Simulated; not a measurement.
Relaxing ruthenium (simple cubic)

These are results of DFT, PBE, plane waves (420 eV) with PAW, scalar-relativistic, not measurements.

k-point mesh 13×13×13, Fermi-Dirac smearing 0.1 eV, no spin polarisation. Cell and atoms relax.

Starting structure:

```yaml
crystal:
  lattice:
    - [2.4462764308, 0.0, 0.0]
    - [0.0, 2.4462764308, 0.0]
    - [0.0, 0.0, 2.4462764308]
  atoms:
    - { symbol: Ru, position: [0.0, 0.0, 0.0] }
hamiltonian:
  xc: pbe
  pseudopotentials:
    kind: paw
    paw:
      Ru: "pseudopotentials/Ru.paw"
basis:
  ecutwfc: 420
  fft_grid_basis: typed
kpoints:
  mp_grid: { grid: [13, 13, 13], shift: [0, 0, 0] }
magnetization:
  spin_polarized: false
scf:
  occupations: { method: fermi_dirac, width: 0.1 }
relax:
  max_steps: 60
  f_tol: 0.01
  cell: {}
```

Q: The pressure at the start is 21.1 GPa. By how much does the volume change?

A: From 14.64 to 15.85 Å³ per atom, 8.3 %. The final cell has a = 2.512 Å.

Q: How much energy does the relaxation gain?

A: 73.9 meV per atom.

Path of the relaxation (the plane waves are chosen anew near the end, which can shift the energy a little):

| step | E − E(final) (meV/atom) | V (Å³/atom) | P (GPa) | max force (eV/Å) |
| --- | --- | --- | --- | --- |
| 0 | 73.91 | 14.639 | 21.07 | 0.000 |
| 1 | 11.39 | 16.367 | -6.49 | 0.000 |
| 2 | 0.70 | 15.924 | -0.96 | 0.000 |
| 3 | 0.45 | 15.850 | 0.06 | 0.000 |
| 4 | 0.45 | 15.854 | 0.00 | 0.000 |
| 5 | 0.00 | 15.854 | -0.03 | 0.000 |

Timing: the PBE relaxation behind this took 8.2 s of wall time on one thread of Intel Xeon Platinum 8259CL (Skylake/Cascade Lake). Command: `dft run input.yaml --threads 1 --pin off --max-ram 3584MiB --backend cpu --events-out ev --progress --plain --runs-dir out`. The host was shared, so the time is rough. The program was a development build.
